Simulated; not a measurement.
Level of theory: DFT PBE, scalar-relativistic, plane waves, PAW. All cells share a 420 eV cutoff and Γ-centred k meshes spaced about 0.3 Å⁻¹ or finer (0.25 for metals, 2π included). No spin polarisation in the final relaxations.

All energies are static (0 K, no zero-point motion). All come from trial cells, and lower structures may exist.

Question: Order these relaxed structures of Na₂In₂Sn₃ by energy, lowest first, with the energy over the lowest of them.
A.

```
Na In Sn
1.0
     3.16087    1.82493    6.08231
    -3.16087    1.82493    6.08231
     0.00000   -3.64986    6.08231
Na In Sn
2 2 3
Cartesian
  0.0000 0.0000 7.3092
  0.0000 0.0000 10.9501
  0.0000 0.0000 1.1940
  0.0000 0.0000 13.9367
  -1.5658 0.9040 4.2838
  0.0000 -1.8080 4.2838
  1.5658 0.9040 4.2838
```

B.

```
Na In Sn
1.0
     6.26639    0.00000    0.00000
    -3.13320    5.42685    0.00000
     0.00000    0.00000    6.09137
Na In Sn
2 2 3
Direct
  0.00000 0.00000 0.50000
  0.00000 0.00000 0.00000
  0.33333 0.66667 0.50000
  0.66667 0.33333 0.50000
  0.50000 0.00000 0.00000
  0.00000 0.50000 0.00000
  0.50000 0.50000 0.00000
```

C.

```
Na In Sn
1.0
     6.14218    0.00000    0.00000
    -3.07109    5.31929    0.00000
     0.00000    0.00000    6.19683
Na In Sn
2 2 3
Direct
  0.00000 0.00000 0.24599
  0.00000 0.00000 0.75401
  0.33333 0.66667 0.00000
  0.66667 0.33333 0.00000
  0.50000 0.00000 0.50000
  0.00000 0.50000 0.50000
  0.50000 0.50000 0.50000
```

D.

```
Na In Sn
1.0
     4.54836    0.00000    0.00000
     0.00000    4.54836    0.00000
     0.00000    0.00000    9.98102
Na In Sn
2 2 3
Cartesian
  0.0000 0.0000 4.9905
  0.0000 0.0000 0.0000
  0.0000 2.2742 2.5333
  2.2742 0.0000 7.4477
  0.0000 2.2742 7.5762
  2.2742 0.0000 2.4048
  2.2742 2.2742 0.0000
```

Answer: D (0 meV/atom), C (13 meV/atom), A (42 meV/atom), B (77 meV/atom). Forms: D P-4m2; C P6/mmm; A R3m; B P6/mmm. Counting all near atoms (those within 1.25 times the shortest distance at each site; a plus sign parts nearer from farther groups; a slash parts the counts of unlike sites): D has Na 8/12, In 10, Sn 10/12; C has Na 8, In 15, Sn 4+8; A has Na 7+1/10+9, In 4+6/12+3, Sn 10; B has Na 2+6/8, In 12, Sn 6+4.

The k mesh leaves some 4 meV/atom of noise in the energy of each metallic cell. Cells relaxed within their symmetry can be saddle points. Some candidate types were left out of the draw beforehand, so a known form may be missing.

Time and hardware: 8 of the runs behind this (PBE cell relaxation; inputs of 7 atoms) took 52 s to 6.6 min of wall time each (median 2.4 min), on one thread of Arm Neoverse V1. Launch command: `dft run input.yaml --threads 1 --pin off --max-ram 2560MiB --backend cpu --events-out ev --progress --plain --runs-dir out`. The hosts were shared with other jobs. The program was a development build.
